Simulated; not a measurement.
All numbers below come from DFT PBE, scalar-relativistic, plane waves, PAW. All cells share a 420 eV cutoff and Γ-centred k meshes spaced about 0.3 Å⁻¹ or finer (0.25 for metals, 2π included). No spin polarisation.

Relaxed structures of Zr4BeNb3, with energies over the first row. Coordination counts all near atoms (those within 1.25 times the shortest distance at each site; a plus sign parts nearer from farther groups; a slash parts the counts of unlike sites).

```json
{"#": "1", "form": "P4/mmm", "sites": "Zr 2g, 2g; Be 1c; Nb 2h, 1d", "V (Å³/atom)": "19.2", "coordination": "Zr 8+6/9+5, Be 8+6, Nb 14/8+6", "ΔE (meV/atom)": "0"}
{"#": "2", "form": "R-3m", "sites": "Zr 3b, 9d; Be 3a; Nb 9e", "V (Å³/atom)": "19.7", "coordination": "Zr 12, Be 12, Nb 12", "ΔE (meV/atom)": "163"}
```

A further structure, relaxed alike:

```xyz
8
Lattice="-3.3869 3.3869 3.3869 3.3869 -3.3869 3.3869 3.3869 3.3869 -3.3869" Properties=species:S:1:pos:R:3 pbc="T T T"
Zr    1.6935    1.6935    1.6935
Zr   -1.6935    1.6935    1.6935
Zr    1.6935   -1.6935    1.6935
Zr    1.6935    1.6935   -1.6935
Be    0.0000    0.0000    0.0000
Nb    0.0000    0.0000    3.3869
Nb    0.0000    3.3869    0.0000
Nb    3.3869    0.0000    0.0000
```

Problem. Place it among the others.

Solution. It falls between rows 1 and 2, 58 meV/atom above row 1, with space group Im-3m (No. 229) and 19.4 Å³/atom. Counting all near atoms, this cell has Zr 8+6, Be 8+6, Nb 8+6 and row 1 has Zr 8+6/9+5, Be 8+6, Nb 14/8+6. Zr is surrounded by 2 Be at 2.93 Å, 6 Nb at 2.93 Å and 6 Zr at 3.39 Å; Be is surrounded by 8 Zr at 2.93 Å and 6 Nb at 3.39 Å; Nb has 8 Zr at 2.93 Å, 2 Be at 3.39 Å and 4 Nb at 3.39 Å.

Even the lowest cell shown lies +0.09 eV/atom against the elements' standard structures at this level. Trial moments fell under 0.15 μB along the way in P4/mmm, Im-3m and R-3m; another start might hold them. Row 1 has imaginary phonons (to 116i cm⁻¹), so it is a saddle point at this level. A kick in its own cell came back all the same. Other cells relaxed within their symmetry can be saddle points. Some types were kept out of the candidates beforehand, so the set may lack a known form.

Wall time of the runs, where recorded: PBE single point (3 runs, 8 atoms), 22 to 77 s each on one thread; PBE cell relaxation (3 runs, 8 atoms), 38 s to 2.7 min each on one thread; PBE phonon run, 23 min on 3 threads. They ran on Arm Neoverse V1. Launch command of the longest: `dft run input.yaml --threads 3 --pin off --max-ram 7680MiB --backend cpu --events-out ev --progress --plain --runs-dir out`. Each time covers all that its run computed. The hosts were shared with other jobs. The program was a development build.
